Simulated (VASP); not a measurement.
# SnS2 (R-3m) in VASP: equation of state

How stiff is SnS2 in PBE, and what volume does it want? The cell is scaled to several volumes.

Program: VASP 6.6.1. These are calculated values, not measurements. Logs are shortened: lines on timing, memory, paths and dates and some standing lists are left out, and cuts for length are marked.

### 1 Starting point

Symmetry: R-3m, No. 166, trigonal system. The conventional cell has a = 3.703 Å, b = 3.703 Å, c = 21.095 Å, α = 90.00°, β = 90.00°, γ = 120.00°. Sn (site symmetry -3m) has 6 S at 2.60 Å as nearest neighbours. Around S (site symmetry 3m) lie 3 Sn at 2.60 Å.

The cell was built by a generator and needn't be a form met in nature.

### 2 Equation of state, PBE, 26.16 Å³/atom (volume scaled by 0.94)

Input file INCAR:

```
  ALGO = Normal
  EDIFF = 1E-7
  ENCUT = 520
  GGA = PE
  ISIF = 2
  ISMEAR = -1
  LASPH = T
  LCHARG = F
  LREAL = F
  LWAVE = F
  NBANDS = 20
  NELM = 80
  PREC = Accurate
  SIGMA = 0.05
```

Input file KPOINTS:

```
k-points
0
Gamma
  8 8 8
```

Input file POSCAR:

```
SnS2
1.0
    1.8136351093      1.0470991833      6.8881556407
   -1.8136351093      1.0470991833      6.8881556407
    0.0000000000     -2.0942081625      6.8881556407
Sn S
1 2
Direct
    0.0000000000      0.0000000000      0.0000000000
    0.2632900000      0.2632900000      0.2632900000
    0.7367100000      0.7367100000      0.7367100000
```

Potentials or basis: VASP PAW PBE potentials, release 64 (Sn_d, S).

Launch:

```
$ cat potpaw_PBE.64/Sn_d/POTCAR potpaw_PBE.64/S/POTCAR > POTCAR
$ mpirun -np 1 vasp_std > vasp.out
```

OUTCAR:

```text
EDIFF = 1E-7
   ENCUT = 520
   GGA = PE
   ISIF = 2
   ISMEAR = -1
   LASPH = T
   LREAL = F
   NELM = 80
   PREC = Accurate

 Found     65 irreducible k-points:

 Following reciprocal coordinates:
            Coordinates               Weight
  0.000000  0.000000  0.000000      1.000000
  0.125000  0.000000  0.000000      6.000000
  0.250000  0.000000  0.000000      6.000000
  0.375000 -0.000000 -0.000000      6.000000
  0.500000  0.000000  0.000000      3.000000
  0.125000  0.125000 -0.000000      6.000000
   k-points           NKPTS =     65   k-points in BZ     NKDIM =     65   number of bands    NBANDS=     20
   number of dos      NEDOS =    301   number of ions     NIONS =      3
   total plane-waves  NPLWV = 157464
   dimension x,y,z NGX =    54 NGY =   54 NGZ =   54
   dimension x,y,z NGXF=   108 NGYF=  108 NGZF=  108
   ions per type =               1   2
   NGX,Y,Z   is equivalent  to a cutoff of  12.47, 12.47, 12.47 a.u.
   NGXF,Y,Z  is equivalent  to a cutoff of  24.94, 24.94, 24.94 a.u.
 SYSTEM =  unknown system
   PREC   = accura    normal or accurate (medium, high low for compatibility)
   ISTART =      0    job   : 0-new  1-cont  2-samecut
   ICHARG =      2    charge: 1-file 2-atom 10-const
   ISPIN  =      1    spin polarized calculation?
   LNONCOLLINEAR =      F non collinear calculations
   LSORBIT =      F    spin-orbit coupling
   LASPH  =      T    aspherical Exc in radial PAW
   ENCUT  =  520.0 eV  38.22 Ry    6.18 a.u.  13.39 13.39 13.39*2*pi/ulx,y,z
   NELM   =     80;   NELMIN=  2; NELMDL= -5     # of ELM steps
   EDIFF  = 0.1E-06   stopping-criterion for ELM
   LREAL  =      F    real-space projection
   EDIFFG = 0.1E-05   stopping-criterion for IOM
   NSW    =      0    number of steps for IOM
   IBRION =     -1    ionic relax: 0-MD 1-quasi-New 2-CG
   NFREE  =      0    steps in history (QN), initial steepest desc. (CG)
   ISIF   =      2    stress and relaxation
   ISYM   =      2    0-nonsym 1-usesym 2-fastsym
   POTIM  = 0.5000    time-step for ionic-motion
   TEBEG  =    0.0;   TEEND  =   0.0 temperature during run
   PSTRESS=    0.0 pullay stress
   NELECT =      26.0000    total number of electrons
   NUPDOWN=      -1.0000    fix difference up-down
   EMIN   =  10.00;   EMAX   =-10.00  energy-range for DOS
   EFERMI =   0.00;   METHOD = LEGACY
   ISMEAR =    -1;   SIGMA  =   0.05  broadening in eV -4-tet -1-fermi 0-gaus
   EFERMI_NEDOS =   21; number of points for ismear=-14 and -15
   IALGO  =     38    algorithm
   IMIX   =      4    mixing-type and parameters
     AMIX     =   0.40;   BMIX     =  1.00
     AMIX_MAG =   1.60;   BMIX_MAG =  1.00
  volume/ion in A,a.u.               =      26.16       176.55
  Fermi-wavevector in a.u.,A,eV,Ry     =   1.132752  2.140591 17.458005  1.283127
  Thomas-Fermi vector in A             =   2.269454
   LORBIT       =      0    0 simple, 1 ext, 2 COOP (PROOUT), +10 PAW based schemes
   GGA     = PE    functional components
   LHFCALC =     F    Hartree Fock is set to
   AEXX    =    0.0000 exact exchange contribution
   IVDW    =     0    specifies the selected vdW correction
   LEPSILON=     F    determine dielectric tensor
   LRPA    =     F    only Hartree local field effects (RPA)
 non-spin polarized calculation
  energy-cutoff  :      520.00
  volume of cell :       78.49
 maximum number of plane-waves:      2132
 NGX is ok and might be reduce to    54
   NGX = 27   NGY = 27   NGZ = 27

 number of electron      26.0000003 magnetization

 Free energy of the ion-electron system (eV)
  ---------------------------------------------------
  ext. energy  EPLUGINS =         0.00000000
  ---------------------------------------------------
  free energy    TOTEN  =       -13.15986925 eV

  energy without entropy =      -13.15986923  energy(sigma->0) =      -13.15986924

 E-fermi :   3.8273     XC(G=0):  -8.6559

 val. band max:        2.9811565527   @ k =   0.3750   0.3750   0.2500
 cond. band min:       4.5701251243   @ k =   0.5000   0.5000  -0.0000
 fundamental gap:      1.5889685716
 Fermi energy:         3.8273143469

 k-point     1 :       0.0000    0.0000    0.0000
  band No.  band energies     occupation
      1     -17.7918      2.00000
      2     -17.7918      2.00000
      3     -17.7439      2.00000
      4     -17.7140      2.00000
      5     -17.7140      2.00000
      6     -10.7229      2.00000
[... 12 lines left out ...]
     19      12.4141      0.00000
     20      12.4141      0.00000

 k-point     2 :       0.1250    0.0000    0.0000
  band No.  band energies     occupation
      1     -17.8030      2.00000
      2     -17.7823      2.00000
      3     -17.7363      2.00000
      4     -17.7202      2.00000
      5     -17.7128      2.00000
      6     -10.5435      2.00000
[... 12 lines left out ...]
     19      11.5590      0.00000
     20      12.7051      0.00000

 k-point     3 :       0.2500    0.0000    0.0000
  band No.  band energies     occupation
      1     -17.8340      2.00000
      2     -17.7652      2.00000
      3     -17.7380      2.00000
      4     -17.7112      2.00000
      5     -17.7042      2.00000
      6     -10.0267      2.00000
[... 12 lines left out ...]
     19      11.6072      0.00000
     20      12.6211      0.00000

 k-point     4 :       0.3750   -0.0000   -0.0000
  band No.  band energies     occupation
      1     -17.8671      2.00000
      2     -17.7581      2.00000
      3     -17.7503      2.00000
      4     -17.6895      2.00000
      5     -17.6852      2.00000
      6      -9.2783      2.00000
[... 12 lines left out ...]
     19      11.5596      0.00000
     20      13.2354      0.00000

 k-point     5 :       0.5000    0.0000    0.0000
  band No.  band energies     occupation
      1     -17.8810      2.00000
      2     -17.7573      2.00000
      3     -17.7552      2.00000
      4     -17.6803      2.00000
      5     -17.6750      2.00000
      6      -8.7445      2.00000
[... 12 lines left out ...]
     19      12.4771      0.00000
     20      12.8724      0.00000

 k-point     6 :       0.1250    0.1250   -0.0000
  band No.  band energies     occupation
      1     -17.8030      2.00000
      2     -17.7823      2.00000
      3     -17.7363      2.00000
      4     -17.7202      2.00000
      5     -17.7128      2.00000
      6     -10.5426      2.00000
[... 12 lines left out ...]
     19      11.4469      0.00000
     20      12.6924      0.00000

 [... further k-points ...]

------------------------ aborting loop because EDIFF is reached ----------------------------------------

  FORCE on cell =-STRESS in cart. coord.  units (eV):
  Direction    XX          YY          ZZ          XY          YZ          ZX
  --------------------------------------------------------------------------------------
  -------------------------------------------------------------------------------------
  Total        2.1806102      2.1806091      1.8479832      0.0000000     -0.0000009      0.0000000
  in kB       44.5138674     44.5138445     37.7237902      0.0000000     -0.0000179      0.0000000
  external PRESSURE =      42.2505007 kB  Pullay stress =       0.0000000 kB

 VOLUME and BASIS-vectors are now :
 -----------------------------------------------------------------------------
  energy-cutoff  :      520.00
  volume of cell :       78.49
      direct lattice vectors                 reciprocal lattice vectors
     1.813635109  1.047099183  6.888155641     0.275689414  0.159169398  0.048392323
    -1.813635109  1.047099183  6.888155641    -0.275689414  0.159169398  0.048392323
     0.000000000 -2.094208163  6.888155641     0.000000000 -0.318338797  0.048392097

 POSITION                                       TOTAL-FORCE (eV/Angst)
 -----------------------------------------------------------------------------------
      0.00000      0.00000      0.00000         0.000000      0.000000      0.000000
      0.00000     -0.00000      5.44075        -0.000000      0.000000     -0.634597
      0.00000     -0.00001     15.22372        -0.000000     -0.000000      0.634597
 -----------------------------------------------------------------------------------
    total drift:                                0.000000     -0.000000     -0.000000

  FREE ENERGIE OF THE ION-ELECTRON SYSTEM (eV)
  ---------------------------------------------------
  free  energy   TOTEN  =       -13.1598692490 eV

  energy  without entropy=      -13.1598692320  energy(sigma->0) =      -13.15986924
```

It took 6.4 min on 1 thread of Intel Xeon Platinum 8375C at 2.90GHz (Ice Lake), shared host; peak memory 0.42 GiB.

What came out:

```yaml
Free_energy: -13.1599 eV
Pressure: 4.2 GPa
Largest_force: 0.635 eV/Å
Band_gap_on_the_k_mesh: 1.59 eV, indirect (least direct gap 1.83 eV)
```

Caveat: spin-orbit coupling is left out, which moves the levels of the heavy elements.

### 3 Equation of state, PBE, 26.72 Å³/atom (volume scaled by 0.96)

Input file INCAR:

```
SYSTEM = SnS2
PREC = Accurate
ENCUT = 520
EDIFF = 1E-7
ISMEAR = -1
SIGMA = 0.05
LREAL = .FALSE.
LASPH = .TRUE.
NELM = 80
ALGO = Normal
ISIF = 2
LWAVE = .FALSE.
LCHARG = .FALSE.
GGA = PE
NBANDS = 20
```

Input file KPOINTS:

```
Automatic mesh
0
G
  8 8 8
  0 0 0
```

Input file POSCAR:

```
SnS2
1.0
    1.8264076083      1.0544733642      6.9366653772
   -1.8264076083      1.0544733642      6.9366653772
    0.0000000000     -2.1089565932      6.9366653772
Sn S
1 2
Direct
    0.0000000000      0.0000000000      0.0000000000
    0.2632900000      0.2632900000      0.2632900000
    0.7367100000      0.7367100000      0.7367100000
```

Potentials or basis: VASP PAW PBE potentials, release 64 (Sn_d, S).

Launch:

```
$ cat potpaw_PBE.64/Sn_d/POTCAR potpaw_PBE.64/S/POTCAR > POTCAR
$ mpirun -np 1 vasp_std > vasp.out
```

Wall time 5.9 min (1 thread of Intel Xeon Platinum 8375C at 2.90GHz (Ice Lake), shared host); peak memory 0.42 GiB.

It converged, with:

```
Free energy            : -13.1958 eV
Pressure               : 2.6 GPa
Largest force          : 0.403 eV/Å
Band gap on the k mesh : 1.55 eV, indirect (least direct gap 1.78 eV)
```

Caveat: spin-orbit coupling is left out, which moves the levels of the heavy elements.

### 4 Equation of state, PBE, 27.28 Å³/atom (volume scaled by 0.98)

Input file INCAR:

```
SYSTEM = SnS2
PREC = Accurate
ENCUT = 520
EDIFF = 1E-7
ISMEAR = -1
SIGMA = 0.05
LREAL = .False.
LASPH = .True.
NELM = 80
ALGO = Normal
ISIF = 2
LWAVE = .False.
LCHARG = .False.
GGA = PE
NBANDS = 20
```

Input file KPOINTS:

```
Automatic mesh
0
Gamma
  8 8 8
  0 0 0
```

Input file POSCAR:

```
SnS2
1.0
    1.8390039209      1.0617458241      6.9845059606
   -1.8390039209      1.0617458241      6.9845059606
    0.0000000000     -2.1235015811      6.9845059606
Sn S
1 2
Direct
    0.0000000000      0.0000000000      0.0000000000
    0.2632900000      0.2632900000      0.2632900000
    0.7367100000      0.7367100000      0.7367100000
```

Launch:

```
$ cat potpaw_PBE.64/Sn_d/POTCAR potpaw_PBE.64/S/POTCAR > POTCAR
$ mpirun -np 1 vasp_std > vasp.out
```

It took 5.4 min on 1 thread of Intel Xeon Platinum 8375C at 2.90GHz (Ice Lake), shared host; peak memory 0.43 GiB.

The run converged. Its results:

```yaml
Free_energy: -13.2160 eV
Pressure: 1.2 GPa
Largest_force: 0.190 eV/Å
Band_gap_on_the_k_mesh: 1.51 eV, indirect (least direct gap 1.74 eV)
```

Caveat: spin-orbit coupling is left out, which moves the levels of the heavy elements.

### 5 Equation of state, PBE, 28.39 Å³/atom (volume scaled by 1.02)

Input file INCAR:

```
SYSTEM = SnS2
PREC = Accurate
ENCUT = 520
EDIFF = 1E-7
ISMEAR = -1
SIGMA = 0.05
LREAL = .FALSE.
LASPH = .TRUE.
NELM = 80
ALGO = Normal
ISIF = 2
LWAVE = .FALSE.
LCHARG = .FALSE.
GGA = PE
NBANDS = 20
```

Input file KPOINTS:

```
regular mesh
0
G
  8 8 8
  0 0 0
```

Input file POSCAR:

```
SnS2
1.0
    1.8636914832      1.0759991467      7.0782689068
   -1.8636914832      1.0759991467      7.0782689068
    0.0000000000     -2.1520083596      7.0782689068
Sn S
1 2
Direct
    0.0000000000      0.0000000000      0.0000000000
    0.2632900000      0.2632900000      0.2632900000
    0.7367100000      0.7367100000      0.7367100000
```

Launch:

```
$ cat potpaw_PBE.64/Sn_d/POTCAR potpaw_PBE.64/S/POTCAR > POTCAR
$ mpirun -np 1 vasp_std > vasp.out
```

Run time: 5.9 min. Hardware: 1 thread of Intel Xeon Platinum 8375C at 2.90GHz (Ice Lake), shared host; peak memory 0.45 GiB.

The run converged. Its results:

| Item | Value |
| --- | --- |
| Free energy | -13.2154 eV |
| Pressure | -1.2 GPa |
| Largest force | 0.184 eV/Å |
| Band gap on the k mesh | 1.43 eV, indirect (least direct gap 1.64 eV) |

Caveat: spin-orbit coupling is left out, which moves the levels of the heavy elements.

### 6 Equation of state, PBE, 28.95 Å³/atom (volume scaled by 1.04)

Input file INCAR:

```
PREC = Accurate
ENCUT = 520
EDIFF = 1E-7
ISMEAR = -1
SIGMA = 0.05
LREAL = False
LASPH = True
NELM = 60
ALGO = Normal
ISIF = 2
LWAVE = False
LCHARG = False
GGA = PE
NBANDS = 20
```

Input file KPOINTS:

```
Automatic mesh
0
Gamma
  8 8 8
```

Input file POSCAR:

```
SnS2
1.0
    1.8757937150      1.0829863499      7.1242329798
   -1.8757937150      1.0829863499      7.1242329798
    0.0000000000     -2.1659828315      7.1242329798
Sn S
1 2
Direct
    0.0000000000      0.0000000000      0.0000000000
    0.2632900000      0.2632900000      0.2632900000
    0.7367100000      0.7367100000      0.7367100000
```

Potentials or basis: VASP PAW PBE potentials, release 64 (Sn_d, S).

Launch:

```
$ cat potpaw_PBE.64/Sn_d/POTCAR potpaw_PBE.64/S/POTCAR > POTCAR
$ mpirun -np 1 vasp_std > vasp.out
```

It took 6.3 min on 1 thread of Intel Xeon Platinum 8375C at 2.90GHz (Ice Lake), shared host; peak memory 0.46 GiB.

It converged, with:

* Free energy: -13.1977 eV
* Pressure: -2.2 GPa
* Largest force: 0.348 eV/Å
* Band gap on the k mesh: 1.39 eV, indirect (least direct gap 1.60 eV)

Caveat: spin-orbit coupling is left out, which moves the levels of the heavy elements.

### 7 Equation of state, PBE, 29.50 Å³/atom (volume scaled by 1.06)

Input file INCAR:

```
ALGO     = Normal         # electronic algorithm
EDIFF    = 1E-7           # SCF threshold, eV
ENCUT    = 520            # plane-wave cutoff, eV
GGA      = PE             # functional
ISIF     = 2              # what is computed and relaxed
ISMEAR   = -1             # smearing method
LASPH    = T              # aspherical terms in the spheres
LCHARG   = F              # write CHGCAR
LREAL    = F              # projectors in reciprocal space
LWAVE    = F              # write WAVECAR
NBANDS   = 20             # bands
NELM     = 100            # most SCF steps
PREC     = Accurate       # precision mode
SIGMA    = 0.05           # smearing width, eV
```

Input file KPOINTS:

```
k-points
0
Gamma
  8 8 8
```

Input file POSCAR:

```
SnS2
1.0
    1.8877417678      1.0898845381      7.1696114834
   -1.8877417678      1.0898845381      7.1696114834
    0.0000000000     -2.1797792724      7.1696114834
Sn S
1 2
Direct
    0.0000000000      0.0000000000      0.0000000000
    0.2632900000      0.2632900000      0.2632900000
    0.7367100000      0.7367100000      0.7367100000
```

Launch:

```
$ cat potpaw_PBE.64/Sn_d/POTCAR potpaw_PBE.64/S/POTCAR > POTCAR
$ mpirun -np 1 vasp_std > vasp.out
```

It took 5.4 min on 1 thread of Intel Xeon Platinum 8375C at 2.90GHz (Ice Lake), shared host; peak memory 0.45 GiB.

It converged, with:

| Item | Value |
| --- | --- |
| Free energy | -13.1700 eV |
| Pressure | -3.1 GPa |
| Largest force | 0.498 eV/Å |
| Band gap on the k mesh | 1.35 eV, indirect (least direct gap 1.55 eV) |

Caveat: spin-orbit coupling is left out, which moves the levels of the heavy elements.

### 8 Equation of state, PBE

This step only gathers the single runs of the series.

Results:

```
Equilibrium volume                        : 27.81 Å³/atom
Bulk modulus at fixed shape and positions : 60 GPa
Pressure derivative of the bulk modulus   : 4.8
```

Energy against volume, from the lowest point:
```tsv
volume (Å³/atom)	energy (meV/atom)
26.162	20.71
26.719	8.72
27.275	2.01
27.832	0.00
28.389	2.19
28.945	8.10
29.502	17.34
```

Caveat: the cell was scaled at fixed shape and fractional positions, which overstates the stiffness of a crystal with free parameters, most of all of layers and chains.
